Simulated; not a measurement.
Suppose Sc2Ta takes space group P4/nmm (No. 129), with Sc on 2c and 2c; Ta on 2c. The guess for Sc2Ta was proposed by analogy with related compounds.

Computed with an electronic-structure code, DFT PBE, scalar-relativistic, plane waves, PAW. Cutoff 420 eV, Γ-centred mesh, Gaussian smearing, no spin polarisation.

Energies over the elements count from the elements' standard structures at the same level, with no fitted energy shifts.

Question: Which cell and coordinates does it relax to?

Answer:

Space group P4/nmm:1 (No. 129). a = 3.440 Å, b = 3.440 Å, c = 11.510 Å, α = 90.00°, β = 90.00°, γ = 90.00°
```json
{"atom": "Sc", "site": "2c", "symmetry": "4mm", "x": "0.0000", "y": "0.5000", "z": "0.5901"}
{"atom": "Sc", "site": "2c", "symmetry": "4mm", "x": "0.0000", "y": "0.5000", "z": "0.2133"}
{"atom": "Ta", "site": "2c", "symmetry": "4mm", "x": "0.0000", "y": "0.5000", "z": "0.9435"}
```

Sc on its first site is surrounded by 12 Sc at 3.20–3.44 Å; around Sc on its second site lie 5 Ta at 3.03–3.11 Å and 8 Sc at 3.32–3.44 Å; Ta is surrounded by 4 Ta at 2.76 Å, 5 Sc at 3.03–3.11 Å and 4 Ta at 3.44 Å. Another local minimum with the same sites may exist.

Question: Where does its energy lie, and is it a metal?

Answer: The formation energy is +0.10 eV/atom and the gap on the 10×10×4 mesh of the 6-atom cell is 0 eV (a metal). A positive value: parting into the elements would lower its energy.

The last run used Gaussian smearing of 0.10 eV. Spin–orbit coupling, which can matter for Ta, is left out. Symmetry constrained the relaxation, so the result can be a saddle point.

Wall-clock times with 6 atoms in the input, where recorded: PBE single point, 75 s; PBE cell relaxation (2 runs), 1.7 to 4.7 min each. They ran on one thread of Intel Xeon at 2.5 GHz (Skylake/Cascade Lake). Launch command: `dft run input.yaml --threads 1 --pin off --max-ram 2560MiB --backend cpu --events-out ev --progress --plain --runs-dir out`. Each time covers all that its run computed. The hosts were shared with other jobs. The program was a development build.
